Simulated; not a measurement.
# CoN (zincblende): response to moved atoms and strain

Aim: move atoms of CoN (zincblende) or strain its cell, and read the forces, the stress and the rise in energy. The cell was built by placing the elements on the sites of a structure type; the runs don't test whether it is the stable form.

Computed with an electronic-structure code (DFT PBEsol, scalar-relativistic, plane waves, PAW, unless a step's input says otherwise).

### 1 The structure to begin with

The structure is cubic, space group F-43m (No. 216). The conventional cell has a = 4.197 Å, b = 4.197 Å, c = 4.197 Å, α = 90.00°, β = 90.00°, γ = 90.00°. Around Co (site symmetry -43m) lie 4 N at 1.82 Å. Around N (site symmetry -43m) lie 4 Co at 1.82 Å.

Coordinates:

```cif
data_structure
_symmetry_space_group_name_H-M 'F-43m'
_symmetry_Int_Tables_number 216
_cell_length_a 4.1972
_cell_length_b 4.1972
_cell_length_c 4.1972
_cell_angle_alpha 90.000
_cell_angle_beta 90.000
_cell_angle_gamma 90.000
_cell_volume 73.94
loop_
_atom_site_label
_atom_site_type_symbol
_atom_site_symmetry_multiplicity
_atom_site_Wyckoff_symbol
_atom_site_fract_x
_atom_site_fract_y
_atom_site_fract_z
_atom_site_occupancy
Co1 Co 4 a 0.00000 0.00000 0.00000 1
N1 N 4 d 0.25000 0.25000 0.75000 1
```

This cell comes from an earlier session at PBEsol: 9.243 Å³/atom at 0.13 GPa, on a 12×12×12 mesh.

The changes: atom 2 (N) moved 0.08 Å along y; strain e2 = -0.02, atoms carried along.

### 2 Atom 2 (N) moved 0.08 Å along y

File input.yaml:

```yaml
crystal:
  lattice:
    - [0.0, 2.0986171354, 2.0986171354]
    - [2.0986171354, 0.0, 2.0986171354]
    - [2.0986171354, 2.0986171354, 0.0]
  atoms:
    - { symbol: Co, position: [0.0, 0.0, 0.0], spin: 0.05 }
    - { symbol: "N", position: [0.2690601703, 0.2309398297, 0.2690601703] }
basis:
  ecutwfc: 420
  ecutrho_ratio: 4
kpoints:
  mp_grid: { grid: [12, 12, 12] }
hamiltonian:
  xc: pbesol
scf:
  occupations: { method: gaussian, width: 0.05 }
  lower_state_search: "off"
output:
  forces: true
  stress: true
  eigenvalues: true
  populations: true
magnetization:
  spin_polarized: true
checkpoint:
  read: start.run
  write: ck
  compress: false
  write_wavefunctions: false
  write_every: 100000
```

start.run holds the converged state of the cell before the atoms were moved.

The log of the run, shortened:

```text
Warning: checkpoint.read: the run can stay near the saved state's solution: 1 site(s) moved relative to the saved geometry (max |Δs| = 1.906e-2 fractional); the SCF starts from the saved state under `checkpoint.density_extrapolation: transplant`, in force with no word given. A run without [...]
Warning: RAYON_NUM_THREADS=4 ignored (pool sized by the plan → 4); use --threads N
[...]
Pseudopotentials: kind: paw
Pseudopotential: Co, paw, valence charge 17, recommended cutoff 420 eV (normal), Co.paw
Pseudopotential: N, paw, valence charge 5, recommended cutoff 420 eV (normal), N.paw
Functional definition: PBEsol
[...]
Crystal: 2 atoms, lattice volume = 18.485 Å³
Basis set: ecut = 420 eV, 339 PW (Γ), exchange–correlation on 40×40×40 points (8 copies of the dense FFT grid, shifted against one another)
Bands: 16, of which v1, the nominal top of the filled ones, is band 11 counted from 1 (10 counted from 0)
Symmetry: 4 space group operations
Space group: Imm2 (ITA 44), of the structure as read, at distance tolerance 2.6e-5 Å
Magnetic group: BNS 44.229 (UNI 327), of the structure as read, at distance tolerance 2.6e-5 Å
k-points: 280 of 1728 (time reversal used)
[...]
Starting moments: Σ|m| = 0.05 μB on 1 of 2 sites; this step starts from the density that it was given
[...]
SCF iter   1: F=—  HF=-5471.466840 eV  |F-HF|=—  |Δ(HF+E_count)|=         —  Δρ=8.81e-3 (↑8.81e-3 ↓8.81e-3)  dr2=1.29e-2  dr2_m=4.02e-13  M=0.000 μB ∫|m|=0.000 μB  β_m=0.30  ethr=5.86e-5  ⟨swp⟩=1.0  Hψ=53454  notcnv=0
[...]
SCF iter   7: F=-5471.461032 eV  HF=-5471.461032 eV  |F-HF|=1.34e-9  |Δ(HF+E_count)|=   2.37e-8  Δρ=1.07e-5 (↑1.07e-5 ↓1.07e-5)  dr2=2.10e-8  dr2_m=5.96e-15  M=0.000 μB ∫|m|=0.000 μB  ethr=4.55e-10  ⟨swp⟩=5.0  Hψ=36673  notcnv=0
WARN: the starting moments were not kept: the SCF closed with an absolute magnetisation of 1.0e-7 μB, where they sum to 0.05 μB in size (1 site). That is at most 0.1 of that sum. Measured as dr2_m measures the in/out step, that magnetisation stands 2.5e-14 eV from none, at or under the [...]
SCF converged after 7 iterations
Magnetization: 0.0000 μB (11.0000 up, 11.0000 down)
Absolute magnetization: 0.0000 μB (∫|ρ↑−ρ↓|, with the PAW one-centre terms)
Spin contamination: 0.0000 ħ² per cell (⟨S²⟩ above its minimum at these occupations)
Per-site moments (μB) at R_I (Å): [(8.600328205608525e-8, 0.7311445893561326), (-2.1033773915861436e-9, 0.7311445893561326)]
Free energy (F): -5471.461032 eV
[...]
E sigma→0 (E₀):  -5471.459841 eV
Entropy (-TS):   -0.002382 eV (-1.191 meV/atom)
Fermi energy:    14.738278 eV
[...]
--- Forces (eV/Å), atoms counted from 1 ---
  atom   1  Co    -0.00000000     1.33954689    -0.00000000
  atom   2  N      0.00000000    -1.33961217     0.00000000
[...]
--- Stress (GPa, compression-positive) ---
        1.824604      -0.000000      -7.341584
        0.000000       0.552827      -0.000000
       -7.341584      -0.000000       1.824604
  P = ⅓ Tr σ = 1.4007 GPa (14.007 kbar)
--- Band table (eV; the first three rows and the last of 560) ---
  k-point 0 ↑: bands = ["-80.8262", "-44.3653", "-44.2301", "-44.1239", "-2.7988", "8.3326", "8.5482", "8.8488", "12.7129", "12.7474", "17.7265", "17.7952", "18.2353", "18.8094", "30.3221", "30.3509"]
[...]
--- Löwdin populations: 2 sites ---
  site symbol       q [e]    m [muB]
     0     Co     16.1653     0.0000
     1      N      5.6860     0.0000
  spilling = 0.006759 (of n_electrons = 22.000000)
```

It took 10 s on 4 threads of an Arm CPU, shared host; peak memory 0.46 GiB.

In short: volume 9.243 Å³/atom, pressure 1.40 GPa, a metal on this mesh, no moment left.

Forces on the atoms, as numbers:

```
atom  x (eV/Å)  y (eV/Å)  z (eV/Å)
 Co1     0.000     1.340     0.000
  N2     0.000    -1.340     0.000
```

### 3 Strain e2 = -0.02, atoms carried along

File input.yaml:

```yaml
crystal:
  lattice:
    - [0.0, 2.0566447927, 2.0986171354]
    - [2.0986171354, 0.0, 2.0986171354]
    - [2.0986171354, 2.0566447927, 0.0]
  atoms:
    - { symbol: Co, position: [0.0, 0.0, 0.0], spin: 0.05 }
    - { symbol: "N", position: [0.25, 0.25, 0.25] }
basis:
  ecutwfc: 420
  ecutrho_ratio: 4
kpoints:
  mp_grid: { grid: [12, 12, 12] }
hamiltonian:
  xc: pbesol
scf:
  occupations: { method: gaussian, width: 0.05 }
output:
  forces: true
  stress: true
  eigenvalues: true
  populations: true
magnetization:
  spin_polarized: true
```

The log of the run, shortened:

```text
Warning: RAYON_NUM_THREADS=4 ignored (pool sized by the plan → 4); use --threads N
[...]
[... 4 set-up lines as earlier in the session ...]
[...]
Crystal: 2 atoms, lattice volume = 18.116 Å³
Basis set: ecut = 420 eV, 339 PW (Γ), exchange–correlation on 40×40×40 points (8 copies of the dense FFT grid, shifted against one another)
Bands: 16, of which v1, the nominal top of the filled ones, is band 11 counted from 1 (10 counted from 0)
Symmetry: 8 space group operations
Space group: I-4m2 (ITA 119), of the structure as read, at distance tolerance 2.6e-5 Å
Magnetic group: BNS 119.315 (UNI 975), of the structure as read, at distance tolerance 2.6e-5 Å
k-points: 163 of 1728 (time reversal used)
[...]
Starting moments: Σ|m| = 0.05 μB on 1 of 2 sites
[...]
WARN: the starting moments were not kept: the SCF closed with an absolute magnetisation of 1.5e-7 μB, where they sum to 0.05 μB in size (1 site). That is at most 0.1 of that sum. Measured as dr2_m measures the in/out step, that magnetisation stands 1.5e-14 eV from none, at or under the [...]
Spin contamination: 0.0000 ħ² per cell (⟨S²⟩ above its minimum at these occupations)
Per-site moments (μB) at R_I (Å): [(-3.895550447887545e-8, 0.7447360373041608), (8.483874588615206e-8, 0.7447360373041608)]
Free energy (F): -5471.505946 eV
[...]
E sigma→0 (E₀):  -5471.505021 eV
Entropy (-TS):   -0.001851 eV (-0.925 meV/atom)
Fermi energy:    15.151564 eV
[...]
--- Forces (eV/Å), atoms counted from 1 ---
  atom   1  Co     0.00000000     0.00000000     0.00000000
  atom   2  N     -0.00000000    -0.00000000    -0.00000000
[...]
--- Stress (GPa, compression-positive) ---
        5.472254      -0.000000       0.000000
       -0.000000       6.848112       0.000000
        0.000000       0.000000       5.472254
  P = ⅓ Tr σ = 5.9309 GPa (59.309 kbar)
--- Band table (eV; the first three rows and the last of 326) ---
  k-point 0 ↑: bands = ["-80.4545", "-43.8778", "-43.8778", "-43.8474", "-2.5478", "8.8475", "8.8475", "8.8826", "13.0338", "13.1412", "18.4833", "18.4833", "18.5457", "19.0624", "30.8795", "30.8795"]
[...]
--- Löwdin populations: 2 sites ---
  site symbol       q [e]    m [muB]
     0     Co     16.1658    -0.0000
     1      N      5.6835     0.0000
  spilling = 0.006851 (of n_electrons = 22.000000)
```

Wall time 7.7 s (4 threads of an Arm CPU, shared host); peak memory 0.39 GiB.

Result: volume 9.058 Å³/atom, pressure 5.93 GPa, metallic, no moment left.

### 4 Results

| change | change of free energy (meV/atom) | largest force (eV/Å) | largest change of stress (GPa) |
| --- | --- | --- | --- |
| atom 2 (N) moved 0.08 Å along y | 26.48 | 1.340 | 7.34 |
| strain e2 = -0.02, atoms carried along | 4.02 | 0.000 | 6.72 |

Moving atom 2 by 0.08 Å meets a restoring force of 1.340 eV/Å along the move, a force constant of about 16.7 eV/Å². The strain e2 = -0.02 changes that stress component by +6.72 GPa (compression positive), a ratio of 336 GPa; that is a secant over a finite strain with the atoms carried along, not the elastic constant. Not one of these changes lowers the energy. The starting moments of this run died out; other starts can end magnetic.
